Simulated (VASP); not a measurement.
Here is a VASP 6.6.1 calculation.

INCAR

```
PREC = Accurate ; ENCUT = 520
EDIFF = 1E-6 ; ISMEAR = 0
SIGMA = 0.05 ; LREAL = False
LASPH = True ; NELM = 100
ALGO = Normal ; ISIF = 2
LWAVE = False ; LCHARG = False
ISPIN = 2 ; MAGMOM = 5.98 0
LORBIT = 11 ; LMAXMIX = 6
LDAU = True ; LDAUTYPE = 2
LDAUL = 3 -1 ; LDAUU = 5 0
LDAUJ = 0 0 ; LDAUPRINT = 1
GGA = PE ; NBANDS = 23
```

KPOINTS

```
regular mesh
0
Gamma
  6 6 6
```

POSCAR

```
GdS
1.0
    0.0000000000      2.8064641100      2.8064641100
    2.8064641100      0.0000000000      2.8064641100
    2.8064641100      2.8064641100      0.0000000000
Gd S
1 1
Direct
    0.5000000000      0.5000000000      0.5000000000
    0.0000000000      0.0000000000      0.0000000000
```

Potentials or basis: VASP PAW PBE potentials, release 64 (Gd, S).

The run is started by

```console
$ cat potpaw_PBE.64/Gd/POTCAR potpaw_PBE.64/S/POTCAR > POTCAR
$ mpirun -np 1 vasp_std > vasp.out
```

Problem. What does it give for the band gap on the k mesh?

Solution. None (metal or under the smearing width).

Problem. What does it give for the net moment?

Solution. 7.08 μB per cell.

Problem. Estimate the site moments.

Solution. Gd +6.87; S -0.04 μB.

Eigenvalues of the final occupation matrices:
```csv
site,spin,trace,eigenvalues
site 1 f,1,6.94,0.99 0.99 0.99 0.99 0.99 0.99 0.99
site 1 f,2,0.04,0.00 0.00 0.00 0.00 0.01 0.01 0.01
```

Caveat: spin-orbit coupling is left out, which moves the levels of the heavy elements; a cell with one magnetic atom can't hold antiferromagnetic order, which such compounds often take. The state reached can hang on the start; a lower one may exist.

Timing: the PBE+U single point behind this (2 atoms in its input) took 35 s (wall time) on one MPI rank of Intel Xeon Platinum 8559C (Emerald Rapids). The host was shared with other jobs, which can slow a run.
